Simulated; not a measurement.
La2MgPd2, relaxation

The input file (plane waves):

```yaml
crystal:
  lattice:
    - [7.905884, 0.0, 0.0]
    - [0.0, 7.905884, 0.0]
    - [0.0, 0.0, 3.945374]
  atoms:
    - { symbol: Mg, position: [0.0, 0.0, 0.0] }
    - { symbol: Mg, position: [0.5, 0.5, 0.0] }
    - { symbol: Pd, position: [0.36806, 0.86806, 0.0] }
    - { symbol: Pd, position: [0.13194, 0.36806, 0.0] }
    - { symbol: Pd, position: [0.63194, 0.13194, 0.0] }
    - { symbol: Pd, position: [0.86806, 0.63194, 0.0] }
    - { symbol: La, position: [0.16867, 0.66867, 0.5] }
    - { symbol: La, position: [0.33133, 0.16867, 0.5] }
    - { symbol: La, position: [0.83133, 0.33133, 0.5] }
    - { symbol: La, position: [0.66867, 0.83133, 0.5] }
  symmetry: { tolerance: 0.0003 }
kpoints:
  mp_grid: { grid: [4, 4, 8], shift: [0, 0, 0] }
magnetization:
  spin_polarized: false
scf:
  occupations: { method: fermi_dirac }
  lower_state_search: "off"
hamiltonian:
  pseudopotentials: { kind: paw }
  xc: pbe
basis:
  ecutwfc: 420
  fft_grid_basis: typed
relax:
  max_steps: 40
output:
  forces: true
  stress: true
  eigenvalues: true
  bader: true
  populations: true
  elf: true
  write_potential: true
  volumetric_format: npy
  dos:
    e_range: [-12, 8]
    de: 0.05
    projected: { site_lists: { La: [La], Mg: [Mg], Pd: [Pd] } }
checkpoint:
  read: saved_state
```

The command:

```bash
dft run input.yaml --threads 2 --pin off --max-ram 3584MiB --backend cpu --events-out ev --progress --plain --runs-dir out
```

Origin of the cell: a known structure type with other elements, at an estimated volume, so it need not be a known compound.

The smearing width isn't typed, so it takes its default of 0.1 eV.

The saved state is a converged single point of the same cell.

Steps:

```tsv
step	ΔF (meV/atom)	max force component (eV/Å)	SCF iterations	step was
1	0.0	0.069	6	accepted
2	-0.4	0.021	7	accepted
3	-0.4	0.000	7	accepted
```

Before:

Space group P4/mbm (No. 127); the run's cell has a = 7.906 Å, b = 7.906 Å, c = 3.945 Å, α = 90.00°, β = 90.00°, γ = 90.00°. Shortest distances: Pd–Pd 2.95 Å, La–Pd 2.98 Å, Mg–Pd 3.09 Å, La–Mg 3.54 Å.

The relaxed structure.

Space group P4/mbm (No. 127); the run's cell has a = 7.906 Å, b = 7.906 Å, c = 3.945 Å, α = 90.00°, β = 90.00°, γ = 90.00°. Shortest distances: Pd–Pd 2.94 Å, La–Pd 2.96 Å, Mg–Pd 3.09 Å, La–Mg 3.53 Å.

```
CELL_PARAMETERS angstrom
7.90588 0.00000 0.00000
0.00000 7.90588 0.00000
0.00000 0.00000 3.94537
ATOMIC_POSITIONS crystal
Mg 0.00000 0.00000 0.00000
Mg 0.50000 0.50000 0.00000
Pd 0.36851 0.86851 0.00000
Pd 0.13149 0.36851 0.00000
Pd 0.63149 0.13149 0.00000
Pd 0.86851 0.63149 0.00000
La 0.17083 0.67083 0.50000
La 0.32917 0.17083 0.50000
La 0.82917 0.32917 0.50000
La 0.67083 0.82917 0.50000
```

- Free energy lowered by: 0.4 meV/atom
- Final pressure: 1.94 GPa
- Relaxation steps listed: 3

Caveats: no spin-orbit coupling, though heavy elements are present; the SCF threshold is looser than advised for a stress; the relaxation held the start's symmetry, so the end may be a saddle point.

It ran for 2.2 min on 2 threads of Arm Neoverse V1, with other jobs on the host, peak memory 0.88 GiB, from a saved density.
